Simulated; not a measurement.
**GaP: a single-point run**

Wanted: a converged single-point run for GaP, and a check of what comes out. The structure is shown as the input types it. The cell is built on a prototype (CsCl type) and needn't be the phase found in nature.

Program: an electronic-structure code. Level of theory: density functional or hybrid calculation with the settings of its input, plane waves (as first typed). These are calculated values, not measurements.

18 further runs of the same task are left out: 7 for a known fault of the program, 10 that didn't finish, 1 set aside as unsound or not needed.

## Step 1: Starting point

It takes space group Pm-3m (No. 221, cubic). The conventional cell has a = 3.186 Å, b = 3.186 Å, c = 3.186 Å, α = 90.00°, β = 90.00°, γ = 90.00°. Around Ga (site symmetry m-3m) lie 8 P at 2.76 Å. Around P (site symmetry m-3m) lie 8 Ga at 2.76 Å.

Structure file:

```cif
data_structure
_symmetry_space_group_name_H-M 'Pm-3m'
_symmetry_Int_Tables_number 221
_cell_length_a 3.1864
_cell_length_b 3.1864
_cell_length_c 3.1864
_cell_angle_alpha 90.000
_cell_angle_beta 90.000
_cell_angle_gamma 90.000
_cell_volume 32.35
loop_
_atom_site_label
_atom_site_type_symbol
_atom_site_symmetry_multiplicity
_atom_site_Wyckoff_symbol
_atom_site_fract_x
_atom_site_fract_y
_atom_site_fract_z
_atom_site_occupancy
Ga1 Ga 1 a 0.00000 0.00000 0.00000 1
P1 P 1 b 0.50000 0.50000 0.50000 1
```

## Step 2: Input and run

The input, input.yaml:

```yaml
crystal:
  lattice:
    - [3.186435077, 0.0, 0.0]
    - [0.0, 3.186435077, 0.0]
    - [0.0, 0.0, 3.186435077]
  atoms:
    - { symbol: Ga, position: [0.0, 0.0, 0.0] }
    - { symbol: P, position: [0.5, 0.5, 0.5] }
kpoints:
  mp_grid: { grid: [6, 6, 6] }
hamiltonian:
  xc: pbesol
scf:
  occupations: { method: fermi_dirac, width: 0.02 }
  n_extra_bands: 4
  convergence: { dr2_threshold: 1.0 }
  max_iter: 65
output:
  forces: true
  stress: true
  eigenvalues: true
```

Started as:

```sh
dft run input.yaml --threads 4 --pin off --max-ram 3686MiB --backend cpu --events-out ev --progress --plain --runs-dir out
```

**Question.** How will this run end, and is anything wrong with its input?

The run converged and reported no error, with warnings (force scf threshold loose, stress scf threshold loose). Its log warns: «scf.convergence.dr2_threshold = 1e0 eV is looser than this run's default, which is 1e-7 eV or tighter. The error in the forces grows as the threshold's square root ...»

The threshold asked is loose, but the program put off the close and ended at dr2 = 4.5e-8, so little accuracy was lost here.

To check: delete scf.convergence.dr2_threshold (the default then holds).

Time and hardware: of two timed runs behind this (inputs of 2 atoms), the shorter took 0.39 s of wall time and the longer 0.41 s, on 4 threads (processor not recorded). Of these: PBEsol single point, 0.41 s. The program was a development build.
